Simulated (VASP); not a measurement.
Input of a VASP 6.6.1 run:

The input INCAR:

```
  PREC = Accurate
  ENCUT = 520
  EDIFF = 1E-6
  ISMEAR = 0
  SIGMA = 0.01
  LREAL = False
  LASPH = True
  NELM = 60
  ALGO = Normal
  ISIF = 2
  LWAVE = False
  LCHARG = False
  GGA = PS
  IBRION = 2
  NSW = 40
  EDIFFG = -0.02
```

The input KPOINTS:

```
Automatic mesh
0
Gamma
  1 1 1
```

File POSCAR:

```
N                                       
1.0
    9.0000000000      0.0000000000      0.0000000000
    0.0000000000      9.6000000000      0.0000000000
    0.0000000000      0.0000000000     10.2000000000
  N             
     2
Direct
     0.5000000000000000    0.5000000000000000    0.5545716211572659
     0.5000000000000000    0.5000000000000000    0.4454283788427342
```

Potentials or basis: VASP PAW PBE potentials, release 64 (N).

Command:

```console
$ cat potpaw_PBE.64/N/POTCAR > POTCAR
$ mpirun -np 1 vasp_gam > vasp.out
```

Predict the energy gained by relaxing.

0.1 meV/atom.

Predict the gap between the frontier levels.

8.05 eV.

Step by step:
| step | energy change (eV) | largest force (eV/Å) | pressure (GPa) |
| --- | --- | --- | --- |
| 1 | 0.0000 | 0.2437 | -0.03 |
| 2 | 0.0386 | 3.6456 | 0.23 |
| 3 | -0.0002 | 0.0005 | -0.01 |

Caveat: the standard files for N, O and F lose accuracy on very short bonds; the PAW data sets were made with another functional, which shifts forces and pressure a little.

The PBEsol relaxation behind this (2 atoms in its input) needed 73 s (wall time) on one MPI rank of Intel Xeon Platinum 8488C (Sapphire Rapids). The host was shared with other jobs.
